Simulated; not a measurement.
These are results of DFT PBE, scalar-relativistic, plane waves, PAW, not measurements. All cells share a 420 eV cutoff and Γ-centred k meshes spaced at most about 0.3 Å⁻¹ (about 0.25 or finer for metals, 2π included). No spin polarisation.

All energies are static (0 K, no zero-point motion).

Compare these two cells of Ga2Ge2Se3, each relaxed at this level.

A.

Space group P3m1 (No. 156). a = 3.921 Å, b = 3.921 Å, c = 13.685 Å, α = 90.00°, β = 90.00°, γ = 120.00°
```tsv
atom	site	symmetry	x	y	z
Ga	1b	3m.	0.3333	0.6667	0.4003
Ga	1a	3m.	0.0000	0.0000	0.1128
Ge	1a	3m.	0.0000	0.0000	0.7359
Ge	1b	3m.	0.3333	0.6667	0.7920
Se	1c	3m.	0.6667	0.3333	0.4807
Se	1b	3m.	0.3333	0.6667	0.2265
Se	1c	3m.	0.6667	0.3333	0.0218
```

B.

Space group R-3m:H (No. 166). a = 3.986 Å, b = 3.986 Å, c = 35.991 Å, α = 90.00°, β = 90.00°, γ = 120.00°
```tsv
atom	site	symmetry	x	y	z
Ga	6c	3m	0.6667	0.3333	0.0434
Ge	6c	3m	0.0000	0.0000	0.1393
Se	3a	-3m	0.0000	0.0000	0.0000
Se	6c	3m	0.3333	0.6667	0.2300
```

**Question.** Which form is favoured at zero pressure, and by what margin per atom?

**Answer.** A is lower, by 23 meV/atom. A has space group P3m1 (No. 156), 26.0 Å³/atom and no gap on its mesh; B has space group R-3m (No. 166), 23.6 Å³/atom and no gap. Counting Ge or Se atoms around Ga (for each partner element, those within 1.25 times its shortest distance or 1.15 times the sum of covalent radii, where it is the nearest in units of that sum or under 1.3; a plus sign parts groups by distance over the sum of covalent radii; a slash parts the counts of unlike sites), A has Ga 4/6 and B has Ga 3+3. A holds Ge–Ge nets (shortest 2.39 Å); in B the shortest Ge–Ge distance is 3.03 Å. In A, Ga on its first site has 4 Se at 2.38–2.52 Å; Ge on its first site has 3 Ge at 2.39 Å; Se on its first site is surrounded by 3 Ga at 2.52 Å; 4 more sites not described. In B, Ga is surrounded by 3 Se at 2.78 Å and 3 Se at 3.16 Å; Ge is surrounded by 3 Se at 2.64 Å and 3 Ge at 3.03 Å; Se on a site of symmetry -3m is surrounded by 6 Ga at 2.78 Å; 1 more site not described. Both come from invented guesses.

The k mesh leaves some 4 meV/atom of noise in the energy of each metallic cell. No dispersion correction is applied, so the spacing and binding between layers, chains or molecules are poorly described (P3m1), and this can change margins and order among such cells. Cells relaxed within their symmetry can be saddle points.
